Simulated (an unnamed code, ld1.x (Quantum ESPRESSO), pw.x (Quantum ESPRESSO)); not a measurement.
## From atom to crystal: TM potential for Li (Z = 3)

```json
{"Element": "Li", "Generator": "ld1.x (Quantum ESPRESSO) 7.5", "Type": "norm-conserving Troullier–Martins (Kleinman–Bylander form)", "Functional": "PBEsol", "Relativity": "scalar-relativistic", "Frozen core": "[He]", "Valence charge": "1", "Reference configuration": "2s1 2p0", "Partial waves": "2p (bound, empty): rc 4.20 bohr; 3d channel at 0.2 Ry: rc 3.65 bohr; 2s (bound): rc 3.00 bohr", "Local potential": "the s channel", "Core correction": "none"}
```

Atomic tests: cutoffs needed: 6 Ry and 6 Ry (the cutoffs (Ry, on a coarse ladder) from which the occupation-weighted sum of valence levels, in a spherical-Bessel basis at the reference potential, stays within 10 and 1 mRy of its value at 400 Ry); ghost test: no extra level below or beside the all-electron valence levels (p, d, s, f tested) (spherical-Bessel basis up to 400 Ry, 20 bohr box); largest excitation error: -3.1 meV (all-electron minus pseudo) for 2s0 2p1, out of 2 test configurations.

Crystal test: sc Li in pw.x 7.5, no spin, 12³ k-points, Fermi–Dirac smearing 0.01 Ry, cutoffs 35/140 Ry. The reference is all-electron LAPW (unnamed code) with the same functional, mesh and smearing; V0 and B0 come from Birch–Murnaghan fits to the pressures at five volumes. Errors are pseudo minus all-electron; Δ is the rms difference of the E(V) curves that follow from these fits, minima aligned, over ±6 % about the mean V0. Mesh and smearing are coarse, so the numbers serve the comparison and aren't converged zero-temperature values; the lattice is a test structure that the element need not adopt.

All-electron: a0 = 2.734 Å (V0 = 20.43 Å³/atom), B0 = 11.9 GPa.

**Question.** How far does the potential miss the all-electron equation of state?

**Answer.** mean pressure error (GPa): -0.89. The pressure does not cross zero within the volumes sampled, so no fit is given. The largest radius (4.20 bohr) exceeds half the bond length (2.59 bohr), so the spheres overlap, which is one possible source of error among others. This is a poor potential for the solid.

```tsv
V (Å³/atom)	P all-electron (GPa)	P pseudo (GPa)
19.514	0.59	-0.46
20.027	0.25	-0.72
20.541	-0.06	-0.94
21.055	-0.34	-1.15
21.568	-0.59	-1.33
```

**Question.** At the middle volume, how do free energy and pressure move when the wave cutoff is lowered (ecutrho kept at four times it)?

**Answer.**

| cutoff (Ry) | shift of F (meV/atom) | shift of P (GPa) |
| --- | --- | --- |
| 16 | +0.2 | -0.00 |
| 21 | +0.1 | -0.00 |
| 28 | +0.0 | -0.00 |

The run at the middle volume (84 k-points, 6 iterations) took about 1.2 s on one core of a shared host (Neoverse-V2, 96 threads, 742 GiB, load 49).
